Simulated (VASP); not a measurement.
Write the native input for VASP 6.6.1 that does the following.

* Task: work function
* Functional: PBEsol
* Potentials or basis: VASP PAW PBE potentials, release 64 (Si, Ni)
* Cutoff: 520 eV
* k mesh: 10 × 10 × 1
* Occupations: methfessel-paxton, width 0.1 eV
* Spin: no spin polarisation
* Dipole correction: yes
* Further INCAR settings: ALGO = Fast; EDIFF = 1e-06

The structure of Si2Ni lies in POSCAR:

```
Si2Ni                                   
1.0
    3.8436203400      0.0000000000      0.0000000000
   -1.9218101200      3.3286729000      0.0000000000
    0.0000000000      0.0000000000     30.5182783600
  Si              Ni            
     4     2
Direct
     0.6666669999999968    0.3333330000000032    0.4291856641578249
     0.0000000000000000    0.0000000000000000    0.4729418878236914
     0.3333340000000007    0.6666659999999993    0.5270613921763029
     0.6666669999999968    0.3333330000000032    0.5708143358421751
     0.3333340000000007    0.6666659999999993    0.4507092102301341
     1.0000000000000000    0.0000000000000000    0.5492875097698645
```

The cell was built by a generator and needn't be a form met in nature.

One way to write it, as run:

INCAR

```
  ALGO = Fast
  DIPOL = 0.5 0.5 0.500
  EDIFF = 1E-6
  ENCUT = 520
  GGA = PS
  IDIPOL = 3
  ISIF = 2
  ISMEAR = 1
  LASPH = T
  LCHARG = T
  LDIPOL = T
  LELF = T
  LREAL = F
  LVACPOTAV = T
  LVHAR = T
  LWAVE = F
  NELM = 150
  PREC = Accurate
  SIGMA = 0.1
```

KPOINTS

```
k-points
0
Gamma
  10 10 1
```

Potentials or basis: VASP PAW PBE potentials, release 64 (Si, Ni).

Command:

```bash
$ cat potpaw_PBE.64/Si/POTCAR potpaw_PBE.64/Ni/POTCAR > POTCAR
$ mpirun -np 1 vasp_std > vasp.out
```

Results of the run:

The largest force is 0.015 eV/Å. The band gap on the k mesh is none (metal or under the smearing width). The work function of the upper face is 4.55 eV and the work function of the lower face is 4.55 eV.

Caveat: the PAW data sets were made with another functional, which shifts forces and pressure a little.

Wall time 2.6 min on 1 thread of Intel(R) Xeon(R) 6975P-C (Granite Rapids) (shared host), peak memory 0.51 GiB.
